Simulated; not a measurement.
Computed with DFT PBE, scalar-relativistic, plane waves, PAW. Cutoff 420 eV, Γ-centred meshes of about 0.25 Å⁻¹ or finer for metals and 0.3 Å⁻¹ for insulators (2π included), Gaussian smearing. No spin polarisation.

Temperature and zero-point effects are left out.

Compare these two cells of NaTaO, each relaxed at this level.

A.

```cif
data_structure
_symmetry_space_group_name_H-M 'P3m1'
_symmetry_Int_Tables_number 156
_cell_length_a 2.9448
_cell_length_b 2.9448
_cell_length_c 5.8990
_cell_angle_alpha 90.000
_cell_angle_beta 90.000
_cell_angle_gamma 120.000
_cell_volume 44.30
loop_
_atom_site_label
_atom_site_type_symbol
_atom_site_symmetry_multiplicity
_atom_site_Wyckoff_symbol
_atom_site_fract_x
_atom_site_fract_y
_atom_site_fract_z
_atom_site_occupancy
Na1 Na 1 b 0.33333 0.66667 0.07346 1
Ta1 Ta 1 a 0.00000 0.00000 0.57802 1
O1 O 1 c 0.66667 0.33333 0.34852 1
```

B.

```cif
data_structure
_symmetry_space_group_name_H-M 'P-3m1'
_symmetry_Int_Tables_number 164
_cell_length_a 3.0258
_cell_length_b 3.0258
_cell_length_c 11.4175
_cell_angle_alpha 90.000
_cell_angle_beta 90.000
_cell_angle_gamma 120.000
_cell_volume 90.53
loop_
_atom_site_label
_atom_site_type_symbol
_atom_site_symmetry_multiplicity
_atom_site_Wyckoff_symbol
_atom_site_fract_x
_atom_site_fract_y
_atom_site_fract_z
_atom_site_occupancy
Na1 Na 2 d 0.66667 0.33333 0.36142 1
Ta1 Ta 2 d 0.33333 0.66667 0.10601 1
O1 O 2 c 0.00000 0.00000 0.21911 1
```

Problem. Which form is favoured at zero pressure, and by what margin per atom?

Solution. B is lower, by 234 meV/atom. A has space group P3m1 (No. 156), 14.8 Å³/atom and a gap of 0.46 eV on its mesh; B has space group P-3m1 (No. 164), 15.1 Å³/atom and no gap. In A, Na has 3 O at 2.35 Å, 6 Na at 2.94 Å and 6 Ta at 3.38–3.43 Å; around Ta lie 3 O at 2.17 Å, 6 Ta at 2.94 Å and 6 Na at 3.38–3.43 Å; O is surrounded by 3 Ta at 2.17 Å and 3 Na at 2.35 Å. In B, around Na lie 3 O at 2.39 Å, 6 Na at 3.03 Å, 3 Ta at 3.40 Å and 3 Na at 3.61 Å; Ta has 3 O at 2.17 Å, 9 Ta at 2.99–3.03 Å and 3 Na at 3.40 Å; O has 3 Ta at 2.17 Å and 3 Na at 2.39 Å. Both come from trial cells of a structure search.

These runs have no spin–orbit coupling, which can matter for Ta. Kohn–Sham gaps at this level usually fall short of measured ones. Trial moments fell under 0.15 μB along the way in P-3m1; another start might hold them. Cells relaxed within their symmetry can be saddle points.

Wall times, where recorded: PBE single point (2 runs, 6 atoms), 9.7 to 9.8 s each; PBE cell relaxation (2 runs, 3 to 6 atoms), 42 to 77 s each. They ran on one thread of Arm Neoverse V1. Launch command: `dft run input.yaml --threads 1 --pin off --max-ram 2560MiB --backend cpu --events-out ev --progress --plain --runs-dir out`. This isn't a like-for-like benchmark. The hosts were shared, and the program was a development build.
